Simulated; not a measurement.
# Sc: the change of pressure with volume scale

Periodic Kohn-Sham DFT of a crystal at fixed atoms, scaled to volume_scale times the given cell; pressure positive in compression, energy less spherical unpolarised free atoms, largest_vzz the field gradient of largest size among the nuclei. The results are calculated, by an electronic-structure code.

The cell before it is scaled or strained (space group Im-3m, No. 229):
```
cell vectors (Å)
  -1.8387     1.8387     1.8387
   1.8387    -1.8387     1.8387
   1.8387     1.8387    -1.8387
atoms (fractions of the cell vectors)
Sc  0.00000  0.00000  0.00000
```

Settings of every row: method frozen-core PAW; functional PBE; relativity scalar; k mesh 13x13x13; filling fermi-dirac; smearing width 0.05 eV; wave cutoff 420 eV; paw set soft_2.

Atom start moment: 0 on all atoms.

Limits: the cell comes from a prototype or a list of computed structures and needn't be the stable phase.

```
row  volume scale  V (Å³/atom)  pressure (GPa)
  1          0.96       23.871           2.327
  2          0.98       24.368            1.11
  3             1       24.866               ?
  4          1.02       25.363          -1.025
  5          1.04        25.86          -1.961
```

Question: what pressure should row 3 give?

Worked fit of pressure. Take u = (V_r/V)^(2/3) − 1 with V_r = 24.865 Å³ an atom, which is twice the finite (Eulerian) strain; such expansions in the strain, on which the Birch-Murnaghan equation of state is built, carry the rest volume and the bulk modulus. The shown rows have u = 0.02757, 0.01355, -0.01313, -0.02582. Least squares give pressure = −0.0034 + 80.014 × u + 163.1 × u² GPa; a straight line predicts inner rows, each left out in turn, worse (root mean square 0.067 against 0.002 GPa). The rows lie off it by 0.000, -0.001, 0.001, 0.000. The pressure vanishes at u = 0.0000, or V = 24.86 Å³ an atom, and there the bulk modulus at fixed shape and fractions is B = −V dP/dV = (2/3)(1 + u) dP/du = 53.4 GPa. The withheld row has u = -3e-05, so the fit gives −0.0034 + 80.014 × (-3e-05) + 163.1 × (-3e-05)² = -0.006 GPa.

The calculation gave -0.004 GPa. The fit lies 0.002 GPa (50 % of the value, 0.047 % of the column's range) below it; its largest miss of a shown row is 0.001 GPa.

Timing: 5 timed runs behind this took 1.9 to 7.8 s of wall time each (median 2.4 s), on one thread (processor not recorded). Launch command: `dft run input.yaml --threads 1 --pin off --max-ram 2048MiB --backend cpu --events-out ev --progress --plain --runs-dir out`. The program was a development build.
